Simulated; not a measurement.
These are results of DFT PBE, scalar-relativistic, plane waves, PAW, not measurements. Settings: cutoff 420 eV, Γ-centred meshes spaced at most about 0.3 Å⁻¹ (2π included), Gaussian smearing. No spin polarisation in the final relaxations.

Temperature and zero-point effects are left out.

Compare these two cells of Zn3CdSe4, each relaxed at this level.

A.

```cif
data_structure
_symmetry_space_group_name_H-M 'P3m1'
_symmetry_Int_Tables_number 156
_cell_length_a 4.1205
_cell_length_b 4.1205
_cell_length_c 13.6240
_cell_angle_alpha 90.000
_cell_angle_beta 90.000
_cell_angle_gamma 120.000
_cell_volume 200.33
loop_
_atom_site_label
_atom_site_type_symbol
_atom_site_symmetry_multiplicity
_atom_site_Wyckoff_symbol
_atom_site_fract_x
_atom_site_fract_y
_atom_site_fract_z
_atom_site_occupancy
Zn1 Zn 1 a 0.00000 0.00000 0.75036 1
Zn2 Zn 1 c 0.66667 0.33333 0.50878 1
Zn3 Zn 1 c 0.66667 0.33333 0.99132 1
Cd1 Cd 1 a 0.00000 0.00000 0.25392 1
Se1 Se 1 a 0.00000 0.00000 0.44978 1
Se2 Se 1 a 0.00000 0.00000 0.93296 1
Se3 Se 1 c 0.66667 0.33333 0.17323 1
Se4 Se 1 c 0.66667 0.33333 0.69137 1
```

B.

```cif
data_structure
_symmetry_space_group_name_H-M 'P-4m2'
_symmetry_Int_Tables_number 115
_cell_length_a 4.1199
_cell_length_b 4.1199
_cell_length_c 11.7789
_cell_angle_alpha 90.000
_cell_angle_beta 90.000
_cell_angle_gamma 90.000
_cell_volume 199.93
loop_
_atom_site_label
_atom_site_type_symbol
_atom_site_symmetry_multiplicity
_atom_site_Wyckoff_symbol
_atom_site_fract_x
_atom_site_fract_y
_atom_site_fract_z
_atom_site_occupancy
Zn1 Zn 2 f 0.50000 0.50000 0.73904 1
Zn2 Zn 1 d 0.00000 0.00000 0.50000 1
Cd1 Cd 1 a 0.00000 0.00000 0.00000 1
Se1 Se 2 g 0.50000 0.00000 0.85766 1
Se2 Se 2 g 0.00000 0.50000 0.61948 1
```

Task: Which form is favoured at zero pressure, and by what margin per atom?

Result: B is lower, by 12 meV/atom. A has Zn and Cd ordered on wurtzite sites, space group P3m1 (No. 156), 25.0 Å³/atom and a gap of 0.78 eV on its mesh; B has Zn and Cd ordered on zinc blende sites, space group P-4m2 (No. 115), 25.0 Å³/atom and a gap of 0.89 eV. In A, Zn on its first site has 4 Se at 2.49–2.51 Å; Cd is surrounded by 4 Se at 2.62–2.67 Å; Se on its first site has 3 Zn at 2.51 Å and 1 Cd at 2.67 Å; 5 more sites not described. In B, Zn on a site of symmetry 2mm is surrounded by 4 Se at 2.49–2.50 Å; Cd is surrounded by 4 Se at 2.66 Å; Se on its first site has 2 Zn at 2.49 Å and 2 Cd at 2.66 Å; 2 more sites not described. Both come from invented guesses.

Kohn–Sham gaps at this level usually fall short of measured ones. With atoms moved at random, P-4m2 came back. Other cells relaxed within their symmetry can be saddle points.

Of two of the runs behind this (PBE cell relaxation; inputs of 8 atoms), the shorter needed 3.1 min of wall time and the longer 4.3 min, on one thread of Arm Neoverse V2. Launch command: `dft run input.yaml --threads 1 --pin off --max-ram 2560MiB --backend cpu --events-out ev --progress --plain --runs-dir out`. The hosts were shared with other jobs. The program was a development build.
